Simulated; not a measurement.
These are results of DFT PBE, scalar-relativistic, plane waves, PAW, and for the lanthanide a 4f-in-core norm-conserving potential, in the program, not measurements. Cutoff 690 eV, Γ-centred meshes of about 0.25 Å⁻¹ or finer for metals and 0.3 Å⁻¹ for insulators (2π included), Gaussian smearing. No spin polarisation.

This relaxed TmInO2 cell comes from a structure search over trial cells.

```cif
data_structure
_symmetry_space_group_name_H-M 'R-3m:H'
_symmetry_Int_Tables_number 166
_cell_length_a 3.3762
_cell_length_b 3.3762
_cell_length_c 20.2935
_cell_angle_alpha 90.000
_cell_angle_beta 90.000
_cell_angle_gamma 120.000
_cell_volume 200.33
loop_
_atom_site_label
_atom_site_type_symbol
_atom_site_symmetry_multiplicity
_atom_site_Wyckoff_symbol
_atom_site_fract_x
_atom_site_fract_y
_atom_site_fract_z
_atom_site_occupancy
Tm1 Tm 3 a 0.00000 0.00000 0.00000 1
In1 In 3 b 0.66667 0.33333 0.83333 1
O1 O 6 c 0.66667 0.33333 0.72056 1
```

Question: Does it survive phonon and random-displacement tests?

Answer: As far as tested, yes. The phonons at Γ show no imaginary mode. (Phonon run: 12×12×12 k mesh, Gaussian smearing of 0.10 eV.) After random moves of the atoms it relaxes back. Other q points weren't tested. The optical modes at Γ run from 29 to 540 cm⁻¹. The cell is of the delafossite type. Around Tm lie 6 O at 2.24 Å; around In lie 2 O at 2.29 Å; around O lie 3 Tm at 2.24 Å and 1 In at 2.29 Å.

Phonons of metals hang on the k mesh and the smearing.

The lanthanide is trivalent by construction, without f bands, f moments or other valences.

Wall time of the runs, where recorded: PBE cell relaxation (4 atoms), 2.4 min on one thread; PBE phonon run, 14 min on 3 threads. They ran on Arm Neoverse V1. Launch command of the longer: `dft run input.yaml --threads 3 --pin off --max-ram 8448MiB --backend cpu --events-out ev --progress --plain --runs-dir out`. Each time covers all that its run computed. The hosts were shared, so the times are rough. The program was a development build.
